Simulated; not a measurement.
Theory: DFT PBE, scalar-relativistic, plane waves, PAW. All cells share a 420 eV cutoff and Γ-centred k meshes spaced at most about 0.3 Å⁻¹ (2π included). No spin polarisation in the final relaxations.

Temperature and zero-point effects are left out. All come from trial cells, and lower structures may exist.

Question: Which of these relaxed structures of AsO₂ is the lowest in energy?
A.

```cif
data_structure
_symmetry_space_group_name_H-M 'P4_2/mmc'
_symmetry_Int_Tables_number 131
_cell_length_a 5.5882
_cell_length_b 5.5882
_cell_length_c 9.4079
_cell_angle_alpha 90.000
_cell_angle_beta 90.000
_cell_angle_gamma 90.000
_cell_volume 293.79
loop_
_atom_site_label
_atom_site_type_symbol
_atom_site_symmetry_multiplicity
_atom_site_Wyckoff_symbol
_atom_site_fract_x
_atom_site_fract_y
_atom_site_fract_z
_atom_site_occupancy
As1 As 2 d 0.50000 0.00000 0.00000 1
As2 As 2 e 0.00000 0.00000 0.25000 1
O1 O 8 o 0.25842 0.00000 0.15172 1
```

B.

```cif
data_structure
_symmetry_space_group_name_H-M 'P1'
_symmetry_Int_Tables_number 1
_cell_length_a 4.8462
_cell_length_b 4.8772
_cell_length_c 8.4616
_cell_angle_alpha 91.785
_cell_angle_beta 103.720
_cell_angle_gamma 97.443
_cell_volume 192.26
loop_
_atom_site_label
_atom_site_type_symbol
_atom_site_symmetry_multiplicity
_atom_site_Wyckoff_symbol
_atom_site_fract_x
_atom_site_fract_y
_atom_site_fract_z
_atom_site_occupancy
As1 As 1 a 0.81674 0.48540 0.96727 1
As2 As 1 a 0.53355 0.87743 0.50182 1
As3 As 1 a 0.97082 0.96879 0.24753 1
As4 As 1 a 0.06136 0.05951 0.76147 1
O1 O 1 a 0.79124 0.20896 0.14881 1
O2 O 1 a 0.07620 0.73034 0.12177 1
O3 O 1 a 0.10502 0.30969 0.92216 1
O4 O 1 a 0.87620 0.74993 0.78850 1
O5 O 1 a 0.75690 0.77408 0.35123 1
O6 O 1 a 0.30645 0.10945 0.37108 1
O7 O 1 a 0.81931 0.16489 0.58876 1
O8 O 1 a 0.38620 0.06153 0.72960 1
```

Answer: B. It has space group P1 (No. 1); the next, A, with space group P4_2/mmc (No. 131), lies 259 meV/atom higher. Counting O atoms around As (those within 1.25 times the shortest such distance or 1.15 times the sum of covalent radii; a plus sign parts nearer from farther groups; a slash parts the counts of unlike sites), the lowest has As 3/2+2/4 and the next has As 4.

Cells relaxed within their symmetry can be saddle points. The P1 cell of AsO2 came from shaking the P4_2/mmc one. The part of the Crystallography Open Database at hand lists AsO2 in space group No. 62, which no cell shown has. Some structure types and database cells were kept out of the candidates from the start, so a known form may be missing.

Timing: of two of the runs behind this (PBE cell relaxation; inputs of 12 atoms), the shorter took 2.6 min of wall time and the longer 11 min, on one thread of Arm Neoverse V1. Launch command: `dft run input.yaml --threads 1 --pin off --max-ram 2560MiB --backend cpu --events-out ev --progress --plain --runs-dir out`. The hosts were shared with other jobs. The program was a development build.
